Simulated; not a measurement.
## Zone-centre phonons of Ba2CaAs2: input and output

Computed with DFT PBEsol, scalar-relativistic, plane waves, PAW.

It can be run as:
```bash
dft run input.yaml --threads 2 --pin off --backend cpu --events-out ev --progress --plain --runs-dir out  # memory cap (--max-ram) not shown
```

Input (bare energies are in eV):
```yaml
crystal:
  lattice:
    - [5.2952488085, 0.0, 0.0]
    - [-2.6476244043, 4.5858199875, 0.0]
    - [0.0, 0.0, 6.9060253464]
  atoms:
    - { symbol: Ba, position: [0.3333333333, 0.6666666667, 0.6994119776] }
    - { symbol: Ba, position: [0.6666666667, 0.3333333333, 0.3005880224] }
    - { symbol: Ca, position: [0.0, 0.0, 0.0] }
    - { symbol: As, position: [0.3333333333, 0.6666666667, 0.1939062319] }
    - { symbol: As, position: [0.6666666667, 0.3333333333, 0.8060937681] }
basis:
  ecutwfc: 420
kpoints:
  mp_grid: { grid: [9, 9, 6] }
hamiltonian:
  xc: pbesol
scf:
  occupations: { method: fixed }
output:
  eigenvalues: true
phonons:
  method: dfpt
  dielectric: true
  rigid_motions: translations
  eigenvectors: true
```

The end of the output:
```
--- Phonons (Γ-DFPT): 6 representative perturbations + reference, on 140 of 486 k-points (Σ response iterations 20) ---
  k mesh reduced under 2 symmetry operations, with k and −k counted as one. Each operation leaves every solved perturbation unchanged. A smaller set is not considered because the run solves the response ...
  ASR residual: 1.955e-4 → 0.000e0 eV/Å²; symmetrization residual: 4.762e-5 eV/Å²
  ASR residual per site (eV/Å²): 5.73e-5 5.73e-5 1.96e-4 1.86e-4 1.86e-4
  Γ frequencies (cm⁻¹): 0.00 0.00 0.00 67.73 67.73 78.11 94.23 112.31 112.31 119.38 144.90 144.90 147.44 152.91 152.91
  ε∞ (high-frequency dielectric tensor):
       10.630141    -0.000000    -0.000000
       -0.000000    10.630141    -0.000000
       -0.000000    -0.000000     9.880337
  ε⁰ (static dielectric tensor: ions relaxed, cell fixed):
       22.193155    -0.000000     0.000000
       -0.000000    22.193155     0.000000
        0.000000     0.000000    19.141418
  ε⁰ − ε∞ (ionic part):
       11.563013     0.000000     0.000000
        0.000000    11.563013     0.000000
        0.000000     0.000000     9.261081
  softest optical mode at Γ: 67.73 cm⁻¹; the repairs (sum rule, projections) moved no ω² at Γ by more than (2.48 cm⁻¹)²
  Born effective charges Z* (e; rows j = field, columns β = displacement):
    site 0:
         1.88390    0.00000    0.00000
         0.00000    1.88390   -0.00000
        -0.00000    0.00000    2.43873
    site 1:
         1.88390    0.00000    0.00000
         0.00000    1.88390   -0.00000
        -0.00000    0.00000    2.43873
    site 2:
         3.02915    0.00000   -0.00000
         0.00000    3.02915   -0.00000
         0.00000   -0.00000    0.84467
    site 3:
        -3.39847   -0.00000    0.00000
        -0.00000   -3.39847    0.00000
         0.00000    0.00000   -2.86106
    site 4:
        -3.39847   -0.00000    0.00000
        -0.00000   -3.39847    0.00000
        -0.00000    0.00000   -2.86106
  Z* charge neutrality: 4.054e-3 e pre-enforcement
  solved inside a basis spanned on kpoints, on 12×12×8 k-points transformed towards the longest dipole: ε∞ is read to err by 4.7e-2, Z* by 2.6e-2 e (field_mesh: kpoints solves on kpoints); Z* is corrected for ...
  optical modes at Γ without the LO–TO term, one row a degenerate level:
      ω (cm⁻¹) modes IR ((D/Å)²/amu)
         67.73      2             0.0000
         78.11      1             0.0000
         94.23      1             5.7849
        112.31      2            16.5600
        119.38      1             0.0000
        144.90      2            10.6150
        147.44      1             1.6654
        152.91      2             0.0000
  optical modes at Γ + LO–TO along q̂ = [1.0000, 0.0000, 0.0000]:
      ω (cm⁻¹) modes IR ((D/Å)²/amu)
         67.73      2             0.0000
         78.11      1             0.0000
         94.23      1             5.7849
        112.31      1             8.2800
        119.38      1             0.0000
        129.01      1             0.8842
        144.90      1             5.3075
        147.44      1             1.6654
        152.91      2             0.0000
        182.28      1            12.7033
  optical modes at Γ + LO–TO along q̂ = [0.0000, 1.0000, 0.0000]:
      ω (cm⁻¹) modes IR ((D/Å)²/amu)
         67.73      2             0.0000
         78.11      1             0.0000
         94.23      1             5.7849
        112.31      1             8.2800
        119.38      1             0.0000
        129.01      1             0.8842
        144.90      1             5.3075
        147.44      1             1.6654
        152.91      2             0.0000
        182.28      1            12.7033
  optical modes at Γ + LO–TO along q̂ = [0.0000, 0.0000, 1.0000]:
      ω (cm⁻¹) modes IR ((D/Å)²/amu)
         67.73      2             0.0000
         78.11      1             0.0000
        112.31      2            16.5600
        119.38      1             0.0000
        120.85      1             2.8857
        144.90      2            10.6150
        152.91      2             0.0000
        160.01      1             4.5646
```

The cell was built by swapping an element in a database structure (itself possibly hypothetical) and relaxing; it need not be the stable form of this composition. Spin–orbit coupling is left out, which matters for heavy elements. The run warned that the force constants aren't converged on this k mesh, so the frequencies and all that is formed from them are rough.

The PBEsol phonon run behind this took 5.7 min on 2 threads (processor not recorded). The program was a development build.
